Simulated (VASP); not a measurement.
# CdO (Fm-3m) in VASP: further runs

The runs below take CdO through single point, relaxation of cell and atoms, with LDA.

All numbers are computed with VASP 6.6.1; they aren't measurements. Logs are shortened: lines on timing, memory, paths and dates and some standing lists are left out, and cuts for length are marked.

**1. The cell of the first run**

The structure is cubic, space group Fm-3m (No. 225). The conventional cell has a = 4.635 Å, b = 4.635 Å, c = 4.635 Å, α = 90.00°, β = 90.00°, γ = 90.00°. O (site symmetry m-3m) has 6 Cd at 2.32 Å within 3.1 Å. Within 3.1 Å of Cd (site symmetry m-3m) lie 6 O at 2.32 Å.

**2. Single point, LDA**

Input file INCAR:

```
SYSTEM = CdO
  ALGO = Normal
  EDIFF = 1E-6
  ENCUT = 520
  ISIF = 2
  ISMEAR = 0
  LASPH = .True.
  LCHARG = .False.
  LREAL = .False.
  LWAVE = .False.
  NBANDS = 46
  NELM = 60
  PREC = Accurate
  SIGMA = 0.02
```

Input file KPOINTS:

```
k-points
0
Gamma
  6 6 6
  0 0 0
```

Input file POSCAR:

```
CdO
1.0
    4.6350451210      0.0000000000      0.0000000000
    0.0000000000      4.6350451210      0.0000000000
    0.0000000000      0.0000000000      4.6350451210
O Cd
4 4
Direct
    0.5000000000      0.5000000000      0.5000000000
    0.0000000000      0.0000000000      0.5000000000
    0.0000000000      0.5000000000      0.0000000000
    0.5000000000      0.0000000000      0.0000000000
    0.0000000000      0.0000000000      0.0000000000
    0.5000000000      0.5000000000      0.0000000000
    0.5000000000      0.0000000000      0.5000000000
    0.0000000000      0.5000000000      0.5000000000
```

Potentials or basis: VASP PAW LDA potentials, release 64 (O, Cd).

Command:

```bash
> cat potpaw_LDA.64/O/POTCAR potpaw_LDA.64/Cd/POTCAR > POTCAR
> mpirun -np 1 vasp_std > vasp.out
```

OUTCAR:

```text
SYSTEM = CdO
   EDIFF = 1E-6
   ENCUT = 520
   ISIF = 2
   ISMEAR = 0
   LASPH = .True.
   LREAL = .False.
   NELM = 60
   PREC = Accurate

 ion  position               nearest neighbor table
   1  0.500  0.500  0.500-   6 2.32   7 2.32   8 2.32   6 2.32   7 2.32   8 2.32
   2  0.000  0.000  0.500-   5 2.32   7 2.32   8 2.32   5 2.32   8 2.32   7 2.32
   3  0.000  0.500  0.000-   5 2.32   6 2.32   8 2.32   8 2.32   5 2.32   6 2.32
   4  0.500  0.000  0.000-   5 2.32   6 2.32   7 2.32   7 2.32   6 2.32   5 2.32
   5  0.000  0.000  0.000-   2 2.32   3 2.32   4 2.32   2 2.32   3 2.32   4 2.32   6 3.28   7 3.28
                             8 3.28   7 3.28   6 3.28   8 3.28   8 3.28   8 3.28   6 3.28   7 3.28
   6  0.500  0.500  0.000-   1 2.32   3 2.32   4 2.32   1 2.32   4 2.32   3 2.32   5 3.28   7 3.28
                             8 3.28   7 3.28   5 3.28   7 3.28   7 3.28   8 3.28   5 3.28   8 3.28
   7  0.500  0.000  0.500-   1 2.32   2 2.32   4 2.32   4 2.32   1 2.32   2 2.32   5 3.28   5 3.28
                             6 3.28   6 3.28   6 3.28   8 3.28   6 3.28   8 3.28   5 3.28   8 3.28
   8  0.000  0.500  0.500-   1 2.32   2 2.32   3 2.32   3 2.32   2 2.32   1 2.32   5 3.28   5 3.28
                             6 3.28   6 3.28   5 3.28   7 3.28   5 3.28   7 3.28   6 3.28   7 3.28

  LATTYP: Found a simple cubic cell.
 ALAT       =     4.6350451210

  Lattice vectors:

 A1 = (   4.6350451210,   0.0000000000,   0.0000000000)
 A2 = (   0.0000000000,   4.6350451210,   0.0000000000)
 A3 = (   0.0000000000,   0.0000000000,   4.6350451210)

Analysis of symmetry for initial positions (statically):
=====================================================================
 Subroutine PRICEL returns following result:

  LATTYP: Found a face centered cubic cell.
 ALAT       =     4.6350451210

  Lattice vectors:

 A1 = (   2.3175225605,  -2.3175225605,   0.0000000000)
 A2 = (   2.3175225605,   0.0000000000,   2.3175225605)
 A3 = (   0.0000000000,  -2.3175225605,   2.3175225605)

   4 primitive cells build up your supercell.

 Routine SETGRP: Setting up the symmetry group for a
 simple cubic supercell.

 Subroutine GETGRP returns: Found 48 space group operations
 (whereof 48 operations were pure point group operations)
 out of a pool of 48 trial point group operations.

The static configuration has the point symmetry O_h .

Analysis of symmetry for dynamics (positions and initial velocities):
=====================================================================
 Subroutine PRICEL returns following result:

  LATTYP: Found a face centered cubic cell.
 ALAT       =     4.6350451210

  Lattice vectors:

 A1 = (   2.3175225605,  -2.3175225605,   0.0000000000)
 A2 = (   2.3175225605,   0.0000000000,   2.3175225605)
 A3 = (   0.0000000000,  -2.3175225605,   2.3175225605)

   4 primitive cells build up your supercell.

 Routine SETGRP: Setting up the symmetry group for a
 simple cubic supercell.

 Subroutine GETGRP returns: Found 48 space group operations
 (whereof 48 operations were pure point group operations)
 out of a pool of 48 trial point group operations.

The dynamic configuration has the point symmetry O_h .

 Subroutine INISYM returns: Found 48 space group operations
 (whereof 48 operations are pure point group operations),
 and found     4 'primitive' translations

----------------------------------------------------------------------------------------

                                     Primitive cell

  volume of cell :      24.8944

  direct lattice vectors                    reciprocal lattice vectors
     2.317522561 -2.317522561  0.000000000     0.215747630 -0.215747630 -0.215747630
     2.317522561  0.000000000  2.317522561     0.215747630  0.215747630  0.215747630
     0.000000000 -2.317522561  2.317522561    -0.215747630 -0.215747630  0.215747630

  length of vectors
     3.277471836  3.277471836  3.277471836     0.373685857  0.373685857  0.373685857

  position of ions in fractional coordinates (direct lattice)
     0.500000000  0.500000000  0.500000000
     1.000000000  0.000000000  0.000000000

  ion indices of the primitive-cell ions
   primitive index   ion index
                 1           1
                 2           7

----------------------------------------------------------------------------------------

 KPOINTS: k-points

Automatic generation of k-mesh.
 Grid dimensions read from file:
 generate k-points for:    6    6    6

 Generating k-lattice:

  Cartesian coordinates                     Fractional coordinates (reciprocal lattice)
     0.035957938  0.000000000  0.000000000     0.166666667  0.000000000  0.000000000
     0.000000000  0.035957938  0.000000000     0.000000000  0.166666667  0.000000000
     0.000000000  0.000000000  0.035957938     0.000000000  0.000000000  0.166666667

  Length of vectors
     0.035957938  0.035957938  0.035957938

  Shift w.r.t. Gamma in fractional coordinates (k-lattice)
     0.000000000  0.000000000  0.000000000

 Subroutine IBZKPT returns following result:
 ===========================================

 Found     20 irreducible k-points:

 Following reciprocal coordinates:
            Coordinates               Weight
  0.000000  0.000000  0.000000      1.000000
  0.166667  0.000000  0.000000      6.000000
  0.333333  0.000000  0.000000      6.000000
  0.500000  0.000000  0.000000      3.000000
  0.166667  0.166667  0.000000     12.000000
  0.333333  0.166667  0.000000     24.000000
[... 12 lines left out ...]
  0.500000  0.500000  0.333333      6.000000
  0.500000  0.500000  0.500000      1.000000
   k-points           NKPTS =     20   k-points in BZ     NKDIM =     20   number of bands    NBANDS=     46
   number of dos      NEDOS =    301   number of ions     NIONS =      8
   total plane-waves  NPLWV =  46656
   dimension x,y,z NGX =    36 NGY =   36 NGZ =   36
   dimension x,y,z NGXF=    72 NGYF=   72 NGZF=   72
   ions per type =               4   4
   NGX,Y,Z   is equivalent  to a cutoff of  12.91, 12.91, 12.91 a.u.
   NGXF,Y,Z  is equivalent  to a cutoff of  25.82, 25.82, 25.82 a.u.
 SYSTEM =  CdO
   PREC   = accura    normal or accurate (medium, high low for compatibility)
   ISTART =      0    job   : 0-new  1-cont  2-samecut
   ICHARG =      2    charge: 1-file 2-atom 10-const
   ISPIN  =      1    spin polarized calculation?
   LNONCOLLINEAR =      F non collinear calculations
   LSORBIT =      F    spin-orbit coupling
   LASPH  =      T    aspherical Exc in radial PAW
   ENCUT  =  520.0 eV  38.22 Ry    6.18 a.u.   8.62  8.62  8.62*2*pi/ulx,y,z
   NELM   =     60;   NELMIN=  2; NELMDL= -5     # of ELM steps
   EDIFF  = 0.1E-05   stopping-criterion for ELM
   LREAL  =      F    real-space projection
   EDIFFG = 0.1E-04   stopping-criterion for IOM
   NSW    =      0    number of steps for IOM
   IBRION =     -1    ionic relax: 0-MD 1-quasi-New 2-CG
   NFREE  =      0    steps in history (QN), initial steepest desc. (CG)
   ISIF   =      2    stress and relaxation
   ISYM   =      2    0-nonsym 1-usesym 2-fastsym
   POTIM  = 0.5000    time-step for ionic-motion
   TEBEG  =    0.0;   TEEND  =   0.0 temperature during run
   PSTRESS=    0.0 pullay stress
   NELECT =      72.0000    total number of electrons
   NUPDOWN=      -1.0000    fix difference up-down
   EMIN   =  10.00;   EMAX   =-10.00  energy-range for DOS
   EFERMI =   0.00;   METHOD = LEGACY
   ISMEAR =     0;   SIGMA  =   0.02  broadening in eV -4-tet -1-fermi 0-gaus
   EFERMI_NEDOS =   21; number of points for ismear=-14 and -15
   IALGO  =     38    algorithm
   IMIX   =      4    mixing-type and parameters
     AMIX     =   0.40;   BMIX     =  1.00
     AMIX_MAG =   1.60;   BMIX_MAG =  1.00
  volume/ion in A,a.u.               =      12.45        84.00
  Fermi-wavevector in a.u.,A,eV,Ry     =   1.469372  2.776710 29.375706  2.159053
  Thomas-Fermi vector in A             =   2.584757
   LORBIT       =      0    0 simple, 1 ext, 2 COOP (PROOUT), +10 PAW based schemes
   GGA     = CA    functional components
   LHFCALC =     F    Hartree Fock is set to
   AEXX    =    0.0000 exact exchange contribution
   IVDW    =     0    specifies the selected vdW correction
   LEPSILON=     F    determine dielectric tensor
   LRPA    =     F    only Hartree local field effects (RPA)
 non-spin polarized calculation
 Gauss-broadening in eV      SIGMA  =   0.02
  energy-cutoff  :      520.00
  volume of cell :       99.58
 maximum number of plane-waves:      2730
 NGX is ok and might be reduce to    36
   NGX = 17   NGY = 17   NGZ = 17

 number of electron      71.9999996 magnetization

 Free energy of the ion-electron system (eV)
  ---------------------------------------------------
  ext. energy  EPLUGINS =         0.00000000
  ---------------------------------------------------
  free energy    TOTEN  =       -37.35393640 eV

  energy without entropy =      -37.35371726  energy(sigma->0) =      -37.35382683

 E-fermi :   2.2204     XC(G=0): -12.4275

 val. band max:        2.2039872167   @ k =   0.5000   0.5000   0.5000
 cond. band min:       2.8264501858   @ k =   0.1667   0.0000   0.0000
 fundamental gap:      0.6224629691
 Fermi energy:         2.2203504890

 k-point     1 :       0.0000    0.0000    0.0000
  band No.  band energies     occupation
      1     -15.2507      2.00000
      2     -14.5033      2.00000
      3     -14.5033      2.00000
      4     -14.5033      2.00000
      5      -5.1025      2.00000
      6      -5.1025      2.00000
[... 38 lines left out ...]
     45      13.4489      0.00000
     46      13.4489      0.00000

 k-point     2 :       0.1667    0.0000    0.0000
  band No.  band energies     occupation
      1     -15.1774      2.00000
      2     -14.5228      2.00000
      3     -14.4719      2.00000
      4     -14.4719      2.00000
      5      -5.0717      2.00000
      6      -5.0717      2.00000
[... 874 lines left out ...]
 k-point    20 :       0.5000    0.5000    0.5000
  band No.  band energies     occupation
      1     -14.3041      2.00000
      2     -14.3041      2.00000
      3     -14.3041      2.00000
      4     -14.3041      2.00000
      5      -5.7667      2.00000
      6      -5.7667      2.00000
[... 38 lines left out ...]
     45      14.0926      0.00000
     46      14.0926      0.00000

------------------------ aborting loop because EDIFF is reached ----------------------------------------

  FORCE on cell =-STRESS in cart. coord.  units (eV):
  Direction    XX          YY          ZZ          XY          YZ          ZX
  --------------------------------------------------------------------------------------
  -------------------------------------------------------------------------------------
  Total        1.3025969      1.3025969      1.3025969     -0.0000000      0.0000000     -0.0000000
  in kB       20.9584297     20.9584297     20.9584297     -0.0000000      0.0000000     -0.0000000
  external PRESSURE =      20.9584297 kB  Pullay stress =       0.0000000 kB

 VOLUME and BASIS-vectors are now :
 -----------------------------------------------------------------------------
  energy-cutoff  :      520.00
  volume of cell :       99.58
      direct lattice vectors                 reciprocal lattice vectors
     4.635045121  0.000000000  0.000000000     0.215747630  0.000000000  0.000000000
     0.000000000  4.635045121  0.000000000     0.000000000  0.215747630  0.000000000
     0.000000000  0.000000000  4.635045121     0.000000000  0.000000000  0.215747630

 POSITION                                       TOTAL-FORCE (eV/Angst)
 -----------------------------------------------------------------------------------
      2.31752      2.31752      2.31752         0.000000      0.000000      0.000000
      0.00000      0.00000      2.31752         0.000000      0.000000      0.000000
      0.00000      2.31752      0.00000         0.000000      0.000000      0.000000
      2.31752      0.00000      0.00000         0.000000     -0.000000      0.000000
      0.00000      0.00000      0.00000         0.000000      0.000000      0.000000
      2.31752      2.31752      0.00000        -0.000000      0.000000     -0.000000
      2.31752      0.00000      2.31752        -0.000000     -0.000000      0.000000
      0.00000      2.31752      2.31752        -0.000000      0.000000      0.000000
 -----------------------------------------------------------------------------------
    total drift:                                0.000000      0.000000      0.000000

  FREE ENERGIE OF THE ION-ELECTRON SYSTEM (eV)
  ---------------------------------------------------
  free  energy   TOTEN  =       -37.3539363969 eV

  energy  without entropy=      -37.3537172594  energy(sigma->0) =      -37.35382683
```

It took 69 s on 1 thread of Intel Xeon 6975P-C, shared host; peak memory 0.21 GiB.

What came out:

* Free energy: -37.3539 eV
* Pressure: 2.1 GPa
* Band gap on the k mesh: zero (band 36 reaches 2.20 eV, above the bottom of band 37 at 1.77 eV)

Levels at points of the mesh, in eV from the Fermi level:
| k point | band 34 | band 35 | band 36 | band 37 | band 38 | band 39 |
| --- | --- | --- | --- | --- | --- | --- |
| (0.00, 0.00, 0.00) | -1.56 | -1.56 | -1.56 | -0.45 | 3.81 | 3.81 |
| (0.50, 0.00, 0.00) | -1.85 | -1.85 | -1.85 | 3.63 | 3.63 | 6.04 |
| (0.50, 0.50, 0.00) | -0.14 | -0.14 | -0.14 | 5.21 | 5.21 | 5.21 |
| (0.50, 0.50, 0.50) | -0.02 | -0.02 | -0.02 | 4.28 | 4.28 | 4.28 |

(Continued in part 2 of 2.)
